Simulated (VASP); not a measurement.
A VASP 6.6.1 single-point calculation on GeS

INCAR

```
ALGO = Normal
ISMEAR = -1
PREC = Accurate
ISIF = 2
NBANDS = 12
LREAL = .FALSE.
LASPH = .TRUE.
NSW = 0
LCHARG = .FALSE.
EDIFF = 1E-7
NELM = 120
IBRION = -1
ENCUT = 520
SIGMA = 0.02
METAGGA = R2SCAN
LWAVE = .FALSE.
```

KPOINTS

```
KPOINTS created by Atomic Simulation Environment
0
Gamma
8 8 8
0 0 0
```

POSCAR

```
Ge S
 1.0000000000000000
     0.0000000000000000    2.7552374059000000    2.7552374059000000
     2.7552374059000000    0.0000000000000000    2.7552374059000000
     2.7552374059000000    2.7552374059000000    0.0000000000000000
 Ge  S
   1   1
Cartesian
  0.0000000000000000  0.0000000000000000  0.0000000000000000
  2.7552374059000000  2.7552374059000000  2.7552374059000000
```

The recommended PBE PAW datasets give the neutral cell 20 valence electrons.

Command

```
mpirun -np 1 vasp_std
```

OSZICAR

```
N       E                     dE             d eps       ncg     rms          rms(c)
DAV:   1     0.109584101466E+03    0.10958E+03   -0.11146E+04   724   0.371E+03
DAV:   2    -0.891685282058E+01   -0.11850E+03   -0.11518E+03   728   0.549E+02
DAV:   3    -0.245497469201E+02   -0.15633E+02   -0.15219E+02   820   0.134E+02
DAV:   4    -0.251596202522E+02   -0.60987E+00   -0.60899E+00   836   0.264E+01
DAV:   5    -0.251761601823E+02   -0.16540E-01   -0.16537E-01   908   0.440E+00    0.561E+00
DAV:   6    -0.221097518526E+02    0.30664E+01   -0.93781E-01   800   0.149E+01    0.437E+00
DAV:   7    -0.221209429717E+02   -0.11191E-01   -0.17906E-01   860   0.408E+00    0.189E+00
DAV:   8    -0.221267052738E+02   -0.57623E-02   -0.22555E-02   904   0.192E+00    0.308E-01
DAV:   9    -0.221270434194E+02   -0.33815E-03   -0.32286E-03   856   0.489E-01    0.134E-01
DAV:  10    -0.221271519363E+02   -0.10852E-03   -0.61679E-04   860   0.418E-01    0.600E-02
DAV:  11    -0.221271779847E+02   -0.26048E-04   -0.14472E-04   808   0.947E-02    0.516E-02
DAV:  12    -0.221271678715E+02    0.10113E-04   -0.51994E-05   844   0.172E-01    0.975E-03
DAV:  13    -0.221271682548E+02   -0.38336E-06   -0.21607E-06   812   0.193E-02    0.759E-03
DAV:  14    -0.221271681958E+02    0.59020E-07   -0.15034E-07   560   0.552E-03
   1 F= -.22127168E+02 E0= -.22127136E+02  d E =-.638628E-04
```

Standard output (part)

```
POSCAR found type information on POSCAR GeS
 POSCAR found :  2 types and       2 ions
 LDA part: xc-table for (None), standard interpolation
 POSCAR, INCAR and KPOINTS ok, starting setup
 WAVECAR not read
 entering main loop
```

From OUTCAR

```
k-points           NKPTS =     29   k-points in BZ     NKDIM =     29   number of bands    NBANDS=     12

   NELECT =      20.0000    total number of electrons

   dimension x,y,z NGX =    30 NGY =   30 NGZ =   30
   dimension x,y,z NGXF=    60 NGYF=   60 NGZF=   60

  energy-cutoff  :      520.00
  volume of cell :       41.83
      direct lattice vectors                 reciprocal lattice vectors
     0.000000000  2.755237406  2.755237406    -0.181472565  0.181472565  0.181472565
     2.755237406  0.000000000  2.755237406     0.181472565 -0.181472565  0.181472565
     2.755237406  2.755237406  0.000000000     0.181472565  0.181472565 -0.181472565

 k-points in reciprocal lattice and weights: KPOINTS created by Atomic Simulation Env
   0.00000000  0.00000000  0.00000000       0.002
   0.12500000  0.00000000  0.00000000       0.016
   0.25000000  0.00000000  0.00000000       0.016
   0.37500000  0.00000000  0.00000000       0.016
   0.50000000  0.00000000  0.00000000       0.008
   0.12500000  0.12500000  0.00000000       0.012
   0.25000000  0.12500000  0.00000000       0.047
   0.37500000  0.12500000  0.00000000       0.047
   ...

 E-fermi :   5.6803

 k-point     1 :       0.0000    0.0000    0.0000
  band No.  band energies     occupation
      1     -20.5718      2.00000
      2     -20.5718      2.00000
      3     -20.5685      2.00000
      4     -20.5685      2.00000
      5     -20.5684      2.00000
      6      -9.9632      2.00000
      7       0.0099      2.00000
      8       2.6465      2.00000
      9       2.6465      2.00000
     10       2.6465      2.00000
     11       9.9514      0.00000
     12       9.9514      0.00000

 k-point     2 :       0.1250    0.0000    0.0000
  band No.  band energies     occupation
      1     -20.5722      2.00000
      2     -20.5722      2.00000
      3     -20.5683      2.00000
      4     -20.5677      2.00000
      5     -20.5677      2.00000
      6      -9.7986      2.00000
      7      -0.8576      2.00000
      8       2.6573      2.00000
      9       2.6573      2.00000
     10       3.2841      2.00000
     11       9.0713      0.00000
     12       9.0935      0.00000

 k-point     3 :       0.2500    0.0000    0.0000
  band No.  band energies     occupation
      1     -20.5733      2.00000
      2     -20.5733      2.00000
      3     -20.5678      2.00000
      4     -20.5657      2.00000
      5     -20.5656      2.00000
      6      -9.3367      2.00000
      7      -2.3875      2.00000
      8       2.7062      2.00000
      9       2.7063      2.00000
     10       4.2028      2.00000
     11       7.7186      0.00000
     12       7.7702      0.00000

 k-point     4 :       0.3750    0.0000    0.0000
  band No.  band energies     occupation
      1     -20.5746      2.00000
      2     -20.5745      2.00000
      3     -20.5674      2.00000
      4     -20.5635      2.00000
      5     -20.5635      2.00000
      6      -8.7201      2.00000
      7      -3.7669      2.00000
      8       2.7972      2.00000
      9       2.7972      2.00000
     10       4.9463      2.00000
     11       6.5973      0.00000
     12       6.7156      0.00000

 ...

  Total       -1.0143968     -1.0143968     -1.0143968      0.0000000     -0.0000000      0.0000000
  in kB      -38.8518217    -38.8518217    -38.8518217      0.0000000     -0.0000000      0.0000000
  external PRESSURE =     -38.8518217 kB  Pullay stress =       0.0000000 kB

 POSITION                                       TOTAL-FORCE (eV/Angst)
 -----------------------------------------------------------------------------------
      0.00000      0.00000      0.00000         0.000000     -0.000000     -0.000000
      2.75524      2.75524      2.75524        -0.000000      0.000000      0.000000
 -----------------------------------------------------------------------------------
    total drift:                               -0.000000      0.000000      0.000000

  FREE ENERGIE OF THE ION-ELECTRON SYSTEM (eV)
  ---------------------------------------------------
  free  energy   TOTEN  =       -22.1271681958 eV

  energy  without entropy=      -22.1271043330  energy(sigma->0) =      -22.12713626
```

It converged. Results: gap between bands v and c on the k mesh 0.15 eV; least direct gap on the k mesh 0.15 eV; pressure -3.9 GPa. Band v is the last that the valence electrons fill when counted band by band, and c is the next.

On sound settings r²SCAN gives a gap of 0.15 eV on its mesh and a pressure of -3.9 GPa for the intended cell.

The run took about 84 s on one core of a shared host (Intel Xeon Platinum 8488C) and held 0.17 GiB at most.
